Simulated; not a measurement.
Input

```yaml
crystal:
  lattice:
    - [0.0, 2.4961403057, 2.4961403057]
    - [2.4961403057, 0.0, 2.4961403057]
    - [2.4961403057, 2.4961403057, 0.0]
  atoms:
    - { symbol: Mn, position: [0.125, 0.125, 0.125], spin: 3.0 }
    - { symbol: Mn, position: [0.875, 0.875, 0.875], spin: 3.0 }
hamiltonian:
  xc: rpbe
  pseudopotentials:
    kind: paw
    paw:
      Mn: "pseudopotentials/Mn.paw"
basis:
  ecutwfc: 420
  fft_grid_basis: typed
kpoints:
  mp_grid: { grid: [18, 18, 18], shift: [0, 0, 0] }
magnetization:
  spin_polarized: true
scf:
  occupations: { method: fermi_dirac, width: 0.05 }
```

Terminal output

```
Engine: dft, aarch64-unknown-linux-gnu
Pseudopotentials: kind: paw
Pseudopotential: Mn, paw, valence charge 15, recommended cutoff 420 eV (normal) 
Functional definition: RPBE
  parameter kappa = 0.804
  parameter beta = 0.06672455060314922
  exchange = rpbe_x(kappa = kappa, mu = beta*pi^2/3)
  correlation = pbe_c(beta = beta)
Crystal: 2 atoms, lattice volume = 31.105 Å³
Basis set: ecut = 420 eV, 609 PW (Γ)
Bands: 22, of which v1, the nominal top of the filled ones, is band 15 counted from 1 (14 counted from 0)
Symmetry: 48 space group operations
Space group: Fd-3m (ITA 227), of the structure as read, at distance tolerance 3.1e-5 Å
Magnetic group: BNS 227.128 (UNI 1630), of the structure as read, at distance tolerance 3.1e-5 Å
k-points: 195 of 5832
Non-local potential: Mn, projectors of the file, l = 0: 3, l = 1: 2, l = 2: 3, l = 3: 1
PAW form: soft (Blöchl's): semilocal exchange-correlation on the pseudo side does not see the compensation charge
PAW frozen core: Mn, regenerated for the run's functional, and the local potential with it (the file was generated under x = pbe(κ = 0.804, μ = 0.2195149727645171), c = pbe(β = 0.06672455060314922))
PAW one-centre angular grid: Mn, 590 points (default); XC on 64 Gauss nodes
Initial density: superposition of atomic densities (chi_scale 0.1, normalization cell)
Starting moments: Σ|m| = 6 μB on 2 of 2 sites
Initial wavefunctions: pseudopotential atomic-orbital guess
Functional: x = rpbe, c = pbe(β = 0.06672455060314922)
SCF iter   1: F=—  HF=-7804.179646 eV  |F-HF|=—  |Δ(HF+E_count)|=         —  Δρ=2.77e-1 (↑2.77e-1 ↓2.17e-1)  dr2=1.18e0  dr2_m=1.71e1  M=0.401 μB ∫|m|=0.480 μB  β_m=0.30  ethr=3.10e-3  ⟨swp⟩=4.1  Hψ=31478  notcnv=0
Mixer restart at iter 1: flushing history
spin=Collinear: Kerker preconditioning applied to the charge; magnetization (m = ρ↑ − ρ↓) channel mixes plain (no charge-response kernel on spin).
SCF iter   2: F=—  HF=-7803.073772 eV  |F-HF|=—  |Δ(HF+E_count)|=    1.11e0  Δρ=1.81e-1 (↑1.81e-1 ↓1.71e-1)  dr2=2.96e-1  dr2_m=8.71e0  M=0.345 μB ∫|m|=0.405 μB  β_m=0.65  ethr=3.10e-3  ⟨swp⟩=2.4  Hψ=14956  notcnv=0  defer=483
SCF iter   3: F=—  HF=-7804.289794 eV  |F-HF|=—  |Δ(HF+E_count)|=    1.22e0  Δρ=3.26e-2 (↑3.26e-2 ↓1.39e-2)  dr2=1.53e-1  dr2_m=1.03e-1  M=0.054 μB ∫|m|=0.085 μB  β_m=0.62  ethr=9.86e-4  ⟨swp⟩=3.5  Hψ=17748  notcnv=0  defer=486
SCF iter   4: F=—  HF=-7804.154002 eV  |F-HF|=—  |Δ(HF+E_count)|=   1.36e-1  Δρ=9.80e-3 (↑6.35e-3 ↓9.80e-3)  dr2=1.21e-1  dr2_m=1.84e-3  M=0.020 μB ∫|m|=0.040 μB  β_m=0.81  ethr=5.11e-4  ⟨swp⟩=3.2  Hψ=18438  notcnv=0  defer=514
...
SCF iter   1: F=—  HF=-7804.346175 eV  |F-HF|=—  |Δ(HF+E_count)|=         —  Δρ=5.36e-6 (↑3.81e-6 ↓5.36e-6)  dr2=2.40e-8  dr2_m=2.75e-10  M=-0.000 μB ∫|m|=3.957 μB  β_m=0.30  ethr=8.00e-11  ⟨swp⟩=1.0  Hψ=33073  notcnv=0
spin=Collinear: Kerker preconditioning applied to the charge; magnetization (m = ρ↑ − ρ↓) channel mixes plain (no charge-response kernel on spin).
SCF iter   2: F=-7804.346175 eV  HF=-7804.346175 eV  |F-HF|=4.99e-8  |Δ(HF+E_count)|=  8.65e-10  Δρ=7.02e-6 (↑7.02e-6 ↓6.03e-6)  dr2=5.23e-8  dr2_m=1.36e-10  M=0.000 μB ∫|m|=3.957 μB  ethr=7.99e-11  ⟨swp⟩=3.3  Hψ=19561  notcnv=0
SCF 3 converged in 2 iterations: F = -7804.346175 eV  dr2 = 5.23e-8
WARN: the starting moments were not kept: 1 of 2 ended reversed and 1 kept their direction, counting a site from 0.1 of the cell's largest site moment. The largest reversed, site 1 (counted from 0, in the order of the report's site_moments_mub), started with +3.0 μB and closes at -1.8e0 μB in its sphere. The net magnetisation is 1.0e-5 μB in size, at most 0.1 of the 6 μB that the starting moments add up to as vectors. The SCF closed on another magnetic arrangement than the starting moments describe; that does not show which of the two is lower. This SCF took its magnetisation from a saved state (the deck's checkpoint.read, a session's seed or a resume), or from the single point or search that the run made first, and not from the starting moments. Where the run's atoms have moved since that state, how it is taken is a key of its own (checkpoint.density_extrapolation: follow_atoms, where typed, takes the whole of its magnetisation to them with its atoms, but for some exceptions; the density_extrapolation keyword of a session's seed is the same key). To be rid of a resumed run's state, run its deck in a fresh run directory. To be rid of the state of a single point that the run made first, give starting moments in the input or, where a deck that gives them still makes one, type scf.lower_state_search: off. To try another start, run it without that state.
SCF converged after 2 iterations
Magnetization: 0.0000 μB (15.0000 up, 15.0000 down)
Absolute magnetization: 3.9572 μB (∫|ρ↑−ρ↓|, with the PAW one-centre terms)
Spin contamination: 1.1938 ħ² per cell (⟨S²⟩ above its minimum at these occupations)
Per-site moments (μB) at R_I (Å): [(1.7608843330286044, 0.8917098779104123), (-1.7608789871310475, 0.8917098779104123)]
Free energy (F): -7804.346175 eV
Harris-Foulkes:  -7804.346175 eV  (|F-HF|=4.99e-8)
Internal energy: -7804.341468 eV  (E = F + TS)
E sigma→0 (E₀):  -7804.343822 eV
Entropy (-TS):   -0.004707 eV (-2.353 meV/atom)
Fermi energy:    13.228157 eV
--- Per-component energies (eV) ---
  E_band       = -529.024960
  E_kinetic    = 615.507223
  E_local      = -4400.344156  (includes V_loc(G=0)·N_el)
  E_nonlocal   = 483.837515
  E_hartree    = 1831.483822
  E_xc         = -228.003554
  E_vxc        = -291.379807  (∫ρ·V_xc dr)
  E_paw        = -2610.766401  (= ΣΔE_a)
  E_vpaw       = -599.614648  (= ΣTr[D̂ρ^β])
  E_aug_tail   = -0.000018  (compensation charges beyond the density's cutoff)
  E_ewald      = -3495.956524
  E_core_change = -0.099375  (= ΣΔE_core)
  E_smearing   = -0.004707  (= −TS)
  E_closure    = -0.000000  (closes the sum)
  Σ components = -7804.346175   (vs F -7804.346175, Δ=0.00e0)
--- Band table (eV; the first three rows and the last of 390) ---
  k-point 0 ↑: bands = ["-67.0975", "-64.9985", "-35.8415", "-35.8415", "-35.8415", "-33.7104", "-33.7104", "-33.7104", "6.7085", "10.5191", "10.5191", "10.8336", "10.8336", "10.8336", "13.4087", "13.4087", "13.4087", "15.2214", "15.2214", "26.8999", "26.8999", "26.8999"]
  k-point 1 ↑: bands = ["-67.0970", "-64.9991", "-35.8423", "-35.8423", "-35.8415", "-33.7108", "-33.7096", "-33.7096", "6.7703", "10.4834", "10.4834", "10.8343", "10.8822", "10.8822", "13.3690", "13.4101", "13.4101", "15.2185", "15.2185", "25.4821", "26.4134", "26.4134"]
  k-point 2 ↑: bands = ["-67.0954", "-65.0008", "-35.8447", "-35.8447", "-35.8417", "-33.7118", "-33.7071", "-33.7071", "6.9537", "10.4199", "10.4199", "10.8385", "10.9802", "10.9802", "13.2527", "13.4182", "13.4182", "15.2092", "15.2092", "23.8663", "25.8479", "25.8479"]
  k-point 194 ↓: bands = ["-67.0732", "-65.0242", "-35.9053", "-35.9016", "-35.7896", "-33.7695", "-33.6553", "-33.6510", "9.6530", "9.7307", "11.0032", "11.3023", "11.4832", "12.2083", "12.5737", "13.2999", "15.1392", "15.3999", "16.4835", "16.6659", "16.8755", "17.1929"]
```

The run behind this (2 atoms in its input) needed 66 s on 2 threads of Arm Neoverse V1. The host was shared, and the program was a development build.
